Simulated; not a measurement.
UAs2-type CmSe2

The computed numbers are results of PBE+U (U_eff = 2 eV on Cm 5f), scalar-relativistic (collinear spin) in a plane-wave PAW code at 420 eV, 6×6×4 k-mesh, Gaussian smearing of 0.05 eV; PAW files: the program's generated set soft_2.

```
Cm Se
1.0
     4.13820    0.00000    0.00000
     0.00000    4.13820    0.00000
     0.00000    0.00000    8.49449
Cm Se
2 4
Direct
  0.50000 0.00000 0.27422
  0.00000 0.50000 0.72578
  0.50000 0.00000 0.63152
  0.00000 0.50000 0.36848
  0.00000 0.00000 0.00000
  0.50000 0.50000 0.00000
```

The start was a prototype's sites filled with these elements; the Crystallography Open Database holds the compound in this structure.

Magnetic state: ferromagnetic, site spin moments Cm 6.81 μB.

The run above is the reference. The same cell was run again with other input settings; several of them aren't fit for production, so the rows show the settings' effect and aren't properties of the material.

```tsv
keys changed	outcome	ΔE (meV/atom)	P (GPa)	gap on the mesh (eV)	cell moment (μB)	largest force component (eV/Å)	SCF iterations	rough core-seconds	new warnings
none (reference)	converged	0.0	0.0	metal	14.00	0.001	–	–	–
basis.ecutwfc: 420 → "40.4 Ry"	converged	-1.9	0.0	metal	14.00	0.001	14	100	given moment on shells
scf.occupations.width: 0.05 → null; scf.occupations.method: "gaussian" → "tetrahedron"; scf.mixing.preconditioner: "kerker"	converged	3.1	-0.1	metal	13.88	0.022	15	80	band table not solved further; tetrahedron derivatives may miss energy slope
kpoints.mp_grid.shift: [0.5, 0.5, 0.5]; scf.lower_state_search: "standard"	converged	-0.2	0.1	metal	14.00	0.046	13	26	given moment on shells
kpoints.mp_grid.shift: [0.5, 0.5, 0.5]; scf.mixing.preconditioner: "resta"	converged	-0.2	0.1	metal	14.00	0.046	13	26	given moment on shells
kpoints.mp_grid.shift: [0.5, 0.5, 0.5]	converged	-0.2	0.1	metal	14.00	0.046	13	26	given moment on shells
scf.convergence.dr2_threshold: 1e-09	converged	0.0	0.0	metal	14.00	0.001	17	90	given moment on shells; stress scf threshold loose
```

ΔE is the energy with the smearing extrapolated to zero. It is left out where the change alters the Hamiltonian or the spin treatment. The varied runs start from atomic densities (corrected by the program's trained start where that serves), with the default search for lower states unless a row changes it, while the reference went on from a saved state, so a magnet may end in another state whatever the setting.

(1) What happens with these changes: hamiltonian.xc: "pbe" → "pbesol"; scf.occupations.width: 0.05 → null; scf.occupations.method: "gaussian" → "tetrahedron"?

(2) What happens with these changes: scf.occupations.method: "gaussian" → "methfessel_paxton"; scf.occupations.width: 0.05 → 0.15; kpoints.mp_grid.shift: [0.5, 0.5, 0.5]?

Answers:

(1) outcome converged, P (GPa) -4.0, gap on the mesh (eV) metal, cell moment (μB) 13.88, largest force component (eV/Å) 0.012, SCF iterations 15, rough core-seconds 70, new warnings band table not solved further; tetrahedron derivatives may miss energy slope.

(2) outcome converged, ΔE (meV/atom) 0.0, P (GPa) 0.1, gap on the mesh (eV) metal, cell moment (μB) 13.99, largest force component (eV/Å) 0.049, SCF iterations 16, rough core-seconds 40, new warnings given moment on shells.

1 further run (cut off, refused for memory, with changed atoms or starts, or in doubt) is left out.

Of the reference: No spin–orbit coupling, a notable omission for heavy elements. The run wasn't fully tested for a lower electronic state. Site moments are of spin, integrated over atomic spheres. The relaxed cell is 4 % larger in volume than the cell of this structure in the Crystallography Open Database (23.40 Å³/atom, 1985).

Hardware used for the timed runs behind this: 4 threads of Arm Neoverse V2. The hosts were shared, and the program was a development build.
